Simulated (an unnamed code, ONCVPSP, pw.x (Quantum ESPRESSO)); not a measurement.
Equation-of-state test of one ONCV potential (Nb)

| Item | Value |
| --- | --- |
| Element | Nb (Z = 41) |
| Generator | ONCVPSP 4.0.1.1 (patched build) |
| Type | optimised norm-conserving Vanderbilt (ONCV) |
| Functional | PBEsol |
| Relativity | scalar-relativistic |
| Frozen core | [Ar] 3d10 |
| Valence charge | 13 |
| Reference configuration | 4s2 4p6 4d4 5s1 |
| Partial waves | 4s+5s: rc 1.95 bohr, ncon 4, nbas 8, qcut 4.7 1/bohr, 2 projectors; 4p: rc 2.10 bohr, ncon 3, nbas 8, qcut 7.5 1/bohr, 1 projector; 4d: rc 2.40 bohr, ncon 4, nbas 8, qcut 7.8 1/bohr, 2 projectors, debl 3.3 Ha; f scattering state at 0.1 Ha: rc 2.10 bohr, ncon 5, nbas 10, qcut 5 1/bohr, 2 projectors, debl 2.8 Ha |
| Local potential | polynomial inside 1.35 bohr (lpopt 5, dvloc0 2 Ha) |
| Core correction | none |

Atomic tests: cutoffs needed: 16 Ha and 19 Ha (the cutoffs (Ha) at which the residual kinetic energy of the hardest occupied pseudo-wave falls to 1 and 0.1 mHa per electron) The cutoffs count occupied waves only; projector 2 of the f channel, the hardest unoccupied one, needs 98 Ha at the loose tolerance.; ghost test: no bound ghost flagged; no localised positive-energy state flagged; configuration tests: 1 of 4 tests not solved or not reliable.

Crystal test: sc Nb in pw.x 7.5, no spin, 12³ k-points, Fermi–Dirac smearing 0.01 Ry, cutoffs 45/180 Ry. The reference is all-electron LAPW (unnamed code) with the same functional, mesh and smearing; V0 and B0 come from Birch–Murnaghan fits to the pressures at five volumes. Errors are pseudo minus all-electron; Δ is the rms difference of the E(V) curves that follow from these fits, minima aligned, over ±6 % about the mean V0. Mesh and smearing are coarse, so the numbers serve the comparison and aren't converged zero-temperature values; the lattice is a test structure that the element need not adopt.

All-electron: a0 = 2.687 Å (V0 = 19.39 Å³/atom), B0 = 142.4 GPa.

**Question.** How far does the potential miss the all-electron equation of state?

**Answer.** mean pressure error (GPa): -0.72; a0 (Å): 2.682; a0 error (%): -0.16; B0 error (%): +1.1; Δ (meV/atom): 3.0. Atomic configuration tests: 1 of 4 tests not solved or not reliable.

| V (Å³/atom) | P all-electron (GPa) | P pseudo (GPa) |
| --- | --- | --- |
| 18.214 | 10.06 | 9.28 |
| 18.694 | 5.59 | 4.84 |
| 19.173 | 1.63 | 0.92 |
| 19.652 | -1.87 | -2.56 |
| 20.132 | -4.97 | -5.63 |

**Question.** At the middle volume, how do free energy and pressure move when the wave cutoff is lowered (ecutrho kept at four times it)?

**Answer.**

| cutoff (Ry) | shift of F (meV/atom) | shift of P (GPa) |
| --- | --- | --- |
| 20 | +2026.8 | -63.26 |
| 27 | +299.2 | -12.56 |
| 36 | +18.3 | -1.14 |

The run at the middle volume (84 k-points, 9 iterations) took about 8.6 s on one core of a shared host (Intel(R) Xeon(R) Platinum 8488C, 96 threads, 744 GiB, load 34).
